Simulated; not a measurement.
Theory: DFT PBE, scalar-relativistic, plane waves, PAW. Settings: cutoff 420 eV, Γ-centred meshes spaced at most about 0.3 Å⁻¹, and about 0.25 Å⁻¹ or finer for metals (2π included), Gaussian smearing. No spin polarisation.

These are static total energies at zero pressure.

Compare these two cells of Si2BiTe5, each relaxed at this level.

A.

```
Si Bi Te
1.0
     5.37087    0.00000    0.00000
     0.00000    5.37087    0.00000
     0.00000    0.00000    8.14348
Si Bi Te
2 1 5
Direct
  0.00000 0.00000 0.27221
  0.00000 0.00000 0.97623
  0.50000 0.50000 0.58785
  0.50000 0.00000 0.35912
  0.00000 0.50000 0.35912
  0.50000 0.00000 0.88277
  0.00000 0.50000 0.88277
  0.00000 0.00000 0.62801
```

B.

```
Si Bi Te
1.0
     4.02631    0.00000    0.00000
    -2.01316    3.48689    0.00000
     0.00000    0.00000   17.29772
Si Bi Te
2 1 5
Direct
  0.33333 0.66667 0.40003
  0.66667 0.33333 0.59997
  0.00000 0.00000 0.00000
  0.00000 0.00000 0.50000
  0.33333 0.66667 0.68496
  0.66667 0.33333 0.31504
  0.66667 0.33333 0.88181
  0.33333 0.66667 0.11819
```

Question: Which is lower in energy, and by how much?

Answer: B is lower, by 161 meV/atom. A has space group P4mm (No. 99), 29.4 Å³/atom and no gap on its mesh; B has space group P-3m1 (No. 164), 30.4 Å³/atom and no gap. Counting Te atoms around Bi and Si (those within 1.25 times the shortest such distance or 1.15 times the sum of covalent radii; a plus sign parts nearer from farther groups), A has Si 5, Bi 4+8 and B has Si 6, Bi 6. A holds Si–Si pairs (shortest 2.41 Å); in B the shortest Si–Si distance is 4.03 Å. Even the lower one lies +0.04 eV/atom against the reference forms of the elements (uncorrected), so neither is stable at this level. In A, around Si on its first site lie 1 Si at 2.41 Å and 5 Te at 2.78–2.90 Å; around Bi lie 4 Te at 3.27 Å, 4 Te at 3.60 Å and 4 Te at 3.81 Å; Te on a site of symmetry 2mm has 2 Si at 2.78 Å and 2 Bi at 3.27 Å; 3 more sites not described. In B, Si is surrounded by 6 Te at 2.75–2.90 Å; Bi has 6 Te at 3.10 Å; Te on a site of symmetry -3m is surrounded by 6 Si at 2.90 Å; 2 more sites not described. Both come from invented guesses. The lowest form computed isn't among them: it has space group P3m1 (No. 156), 29.8 Å³/atom and lies 18 meV/atom below the best shown.

No dispersion correction is applied, so the spacing and binding between layers, chains or molecules are poorly described (P-3m1), and this can change margins and order among such cells. These runs have no spin–orbit coupling, which can matter for Bi and Te. In P4mm, P-3m1 an odd number of electrons in the primitive cell allows no gap without spin; a larger cell or a magnetic state could open one. Cells relaxed within their symmetry can be saddle points. Some candidate types were left out of the draw beforehand, so a known form may be missing.
